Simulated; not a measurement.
Elements on the sites of an ideal fcc lattice, at a guessed lattice constant:

```
Ni Ag Ir
1.0
    -3.92355    3.92355   -3.92355
     3.92355    3.92355    3.92355
     3.92355   -3.92355   -3.92355
Ni Ag Ir
1 4 11
Direct
  0.75000 0.50000 0.75000
  0.25000 0.00000 0.75000
  0.75000 0.00000 0.25000
  0.00000 0.00000 0.00000
  0.25000 0.50000 0.25000
  0.00000 0.25000 0.75000
  0.50000 0.00000 0.50000
  0.25000 0.25000 0.50000
  0.50000 0.75000 0.75000
  0.00000 0.50000 0.50000
  0.50000 0.25000 0.25000
  0.75000 0.75000 0.50000
  0.00000 0.75000 0.25000
  0.75000 0.25000 0.00000
  0.50000 0.50000 0.00000
  0.25000 0.75000 0.00000
```

Cell and atoms were relaxed without symmetry on coarser meshes and computed once more. These are results of DFT PBE, scalar-relativistic, plane waves, PAW, not measurements.

Settings: cutoff 420 eV, Γ-centred mesh 6×6×6 on the computed 16-atom cell, Gaussian smearing of 0.10 eV; no spin polarisation.

The relaxation ran on 3×3×3 k points with a smearing of 0.1 eV, from sites shaken by 0.02 Å.

What does the relaxation give?

A volume of 15.02 Å³/atom and no gap on the mesh. It lies 0.40 eV/atom above the elements' standard states (static lattices, no corrections for gases). The atoms leave their sites by 0.08 Å (root mean square) and 0.13 Å at most, and the cell stretches by up to 1.1 % at fixed volume.

```xyz
16
Lattice="-3.8836 3.8831 -3.9590 3.9081 3.9079 3.9592 3.8830 -3.8833 -3.9586" Properties=species:S:1:pos:R:3 pbc="T T T"
Ni    1.9394    1.9428   -3.9653
Ag    1.9935   -1.9709   -3.9649
Ag   -1.9749    1.9962   -3.9648
Ag    3.8703    3.8739   -3.9645
Ag    1.9034    1.9072   -0.0059
Ir    0.0421    1.9787   -5.8274
Ir    0.0374    0.0397   -3.9651
Ir    1.9760    0.0472   -2.1024
Ir    3.8574    1.9323   -1.9424
Ir    0.0762    3.8751   -3.9644
Ir    0.0429    1.9788   -2.1028
Ir    1.9295    3.8615   -1.9421
Ir    3.8583    1.9333    1.9295
Ir    1.9746    0.0468   -5.8271
Ir    3.8713    0.0797   -3.9656
Ir    1.9286    3.8608    1.9307
```

The final mesh leaves forces up to 0.11 eV/Å and stresses up to 0.0 GPa: the relaxation ran on a coarser mesh, so the cell's shape, its bonds and its energy belong partly to that mesh.

Spin-orbit coupling is left out, which matters for the bands of heavy elements. Spin polarisation was left out, and a magnetic state may lie lower.

Cost: 2 runs of about 26 core-minutes in all (earlier runs that led there not counted), on Intel Xeon Platinum 8488C (Sapphire Rapids) (shared hosts).